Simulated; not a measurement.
All numbers below come from DFT PBE, scalar-relativistic, plane waves, PAW. All cells share a 420 eV cutoff and Γ-centred k meshes spaced about 0.3 Å⁻¹ or finer (0.25 for metals, 2π included). No spin polarisation.

All energies are static (0 K, no zero-point motion).

Two relaxed structures of La2Ta:

A.

```cif
data_structure
_symmetry_space_group_name_H-M 'P6/mmm'
_symmetry_Int_Tables_number 191
_cell_length_a 5.4615
_cell_length_b 5.4615
_cell_length_c 3.1539
_cell_angle_alpha 90.000
_cell_angle_beta 90.000
_cell_angle_gamma 120.000
_cell_volume 81.47
loop_
_atom_site_label
_atom_site_type_symbol
_atom_site_symmetry_multiplicity
_atom_site_Wyckoff_symbol
_atom_site_fract_x
_atom_site_fract_y
_atom_site_fract_z
_atom_site_occupancy
La1 La 2 d 0.33333 0.66667 0.50000 1
Ta1 Ta 1 a 0.00000 0.00000 0.00000 1
```

B.

```cif
data_structure
_symmetry_space_group_name_H-M 'I4/mmm'
_symmetry_Int_Tables_number 139
_cell_length_a 3.9554
_cell_length_b 3.9554
_cell_length_c 10.9995
_cell_angle_alpha 90.000
_cell_angle_beta 90.000
_cell_angle_gamma 90.000
_cell_volume 172.09
loop_
_atom_site_label
_atom_site_type_symbol
_atom_site_symmetry_multiplicity
_atom_site_Wyckoff_symbol
_atom_site_fract_x
_atom_site_fract_y
_atom_site_fract_z
_atom_site_occupancy
La1 La 4 e 0.00000 0.00000 0.14622 1
Ta1 Ta 2 b 0.50000 0.50000 0.00000 1
```

Question: Which would you expect to be lower, and how large is the difference?

Answer: A is lower, by 9 meV/atom. A has space group P6/mmm (No. 191), 27.2 Å³/atom and no gap on its mesh; B has space group I4/mmm (No. 139), 28.7 Å³/atom and no gap. Counting all near atoms (those within 1.25 times the shortest distance at each site; a plus sign parts nearer from farther groups), A has La 5+6, Ta 2+12 and B has La 5+9, Ta 8+6. The denser one is the lower, and pressure would at first widen the difference. Even the lower one lies +0.53 eV/atom against the reference forms of the elements (uncorrected), so neither is stable at this level. Both come from trial cells of a structure search, whose lowest cell (C2/m, 30.3 Å³/atom) lies 237 meV/atom below the lower of the two.

The k mesh leaves some 4 meV/atom of noise in the energy of each metallic cell. These runs have no spin–orbit coupling, which can matter for Ta. A magnetic state wasn't ruled out in cells without spin, among them P6/mmm, I4/mmm. Cells relaxed within their symmetry can be saddle points. Some candidate types were left out of the draw beforehand, so a known form may be missing.

Run times: 3 of the runs behind this (PBE cell relaxation; inputs of 3 to 6 atoms) took 25 s to 7.6 min of wall time each, on one thread of Arm Neoverse V1. Launch command: `dft run input.yaml --threads 1 --pin off --max-ram 2560MiB --backend cpu --events-out ev --progress --plain --runs-dir out`. The hosts were shared, so the times are rough. The program was a development build.
